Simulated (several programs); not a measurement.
# SnCl2 (1T monolayer) from semi-empirical methods to plane-wave DFT

SnCl2 (1T monolayer), relaxed with r2SCAN in the unnamed code, was computed with several methods. The sheet's in-plane cell has a = 4.257 Å, b = 4.257 Å (γ = 120.0°), and its outermost atoms lie 2.97 Å apart along the normal. Around Sn lie 6 Cl at 2.87 Å; around Cl lie 3 Sn at 2.87 Å. (Calculated; spin-unpolarised; the phase may be known or hypothetical.)

```cif
data_structure
_symmetry_space_group_name_H-M 'P 1'
_symmetry_Int_Tables_number 1
_cell_length_a 4.2568
_cell_length_b 4.2568
_cell_length_c 29.4849
_cell_angle_alpha 90.000
_cell_angle_beta 90.000
_cell_angle_gamma 120.000
_cell_volume 462.69
loop_
_atom_site_label
_atom_site_type_symbol
_atom_site_fract_x
_atom_site_fract_y
_atom_site_fract_z
_atom_site_occupancy
Sn1 Sn 0.00000 0.00000 0.30524 1
Cl1 Cl 0.33333 0.66667 0.35558 1
Cl2 Cl 0.66667 0.33333 0.25490 1
```
Periodic in the plane only; c spans the vacuum.

Gaps and times are for a single point on this cell. Times are rough, from shared hosts (AMD EPYC 7R13 Processor; Arm Neoverse V1; NVIDIA H100 80GB HBM3), and each method has its own mesh and cell size. PM6 (MOPAC), PM7 (MOPAC), GFN1-xTB (tblite), GFN2-xTB (tblite) treat a cluster of cells at its zone centre, which samples few k points: where these miss a band edge, the gap comes out too large for that reason alone. Gaps from k meshes are read at a limited set of points (mesh, symmetry points, PBE's band edges), so each method's own least gap may be somewhat smaller. xTB and the PM methods were fitted mostly to molecules, and can miss a solid's gap by electronvolts. Minimal bases can be far off for gaps. Times of the plane-wave ladder aren't listed, since it ran on unlike processors and cards. GLLB-SC's gap includes the derivative discontinuity. d marks a direct gap, i an indirect one (no mark: not told apart), a dash a value that wasn't computed or didn't pass its checks.

```tsv
method	kind	gap (eV)	atoms computed	processor time
GFN1-xTB (tblite)	tight binding	4.52	cluster	–
PM7 (MOPAC)	semi-empirical	7.13	cluster	–
PM6 (MOPAC)	semi-empirical	6.45	cluster	–
GFN2-xTB (tblite)	tight binding	5.67	cluster	–
light PBE (260 eV and a coarse mesh)	light plane-wave	2.37 i	3	3.5 s
PBE/single zeta (GPAW)	small basis	2.02 i	3	–
LDA	semilocal	2.17 i	3	–
PBE	semilocal	2.35 i	3	–
PBE+SOC	semilocal	2.30 i	3	–
PBE0	hybrid	3.89 i	3	–
GLLB-SC (GPAW)	model potential	4.11	3	–
r2SCAN	semilocal	2.64 i	3	–
HSE06+SOC	hybrid	3.13 i	3	–
HSE06	hybrid	3.18 i	3	–
r2SCANh	hybrid	3.20 i	3	–
Hartree-Fock	exact exchange	8.76 i	3	–
```

Against HSE06 (3.18 eV) and with closed or daggered gaps left aside, the nearest gap at the points sampled is that of r2SCANh (+0.02 eV) and the farthest that of Hartree-Fock (+5.58 eV). HSE06 is only a yardstick of convenience, and nearness to it can be luck.

Only the rows marked +SOC include spin-orbit coupling.
